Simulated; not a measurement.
The elements of this relaxed trial crystal are hidden behind letters.

```
lattice vectors (Å)
   4.2361    0.0000    0.0000
  -2.1181    3.6686    0.0000
   0.0000    0.0000    3.8759
fractional positions
X 0.6667 0.3333 0.0000
Z 0.0000 0.0000 0.5000
```

Method: DFT PBE, scalar-relativistic, plane waves, PAW. Settings of the last relaxation (2-atom cell): 420 eV, 15×15×14 k points, Gaussian smearing of 0.10 eV, no spin polarisation.

| Property | Result |
| --- | --- |
| Space group | P-6m2 (No. 187) |
| Conventional cell | a = 4.236 Å, c = 3.876 Å |
| Volume per atom | 30.12 Å³ |
| Density | 5.89 g/cm³ |
| Energy over the elements | −1.304 eV/atom |
| Gap on the 15×15×14 mesh of the 2-atom cell | 0.06 eV |

Energies are uncorrected and count from the elements' standard states at the same level.

Question: X is a lanthanide and Z is a p-block element of period 4. Which elements are they?

Answer: X = La, Z = As, so the formula is LaAs, here in the tungsten carbide type. Density times volume gives a mean mass of 5.89 × 30.12/1.6605 = 106.8 u per atom, and this set has 106.9 u. La has 6 As at 3.12 Å; around As lie 6 La at 3.12 Å. Other sets within the hints have nearly the same mass, so mass alone doesn't settle it; this one was computed.

A structure relaxed within its symmetry needn't be a true minimum.

Wall times with 2 atoms in the input, where recorded: PBE single point, 1.9 s; PBE cell relaxation (2 runs), 19 s to 1.8 min each. They ran on one thread of Arm Neoverse V2. Launch command: `dft run input.yaml --threads 1 --pin off --max-ram 2048MiB --backend cpu --events-out ev --progress --plain --runs-dir out`. This isn't a like-for-like benchmark. The hosts were shared with other jobs. The program was a development build.
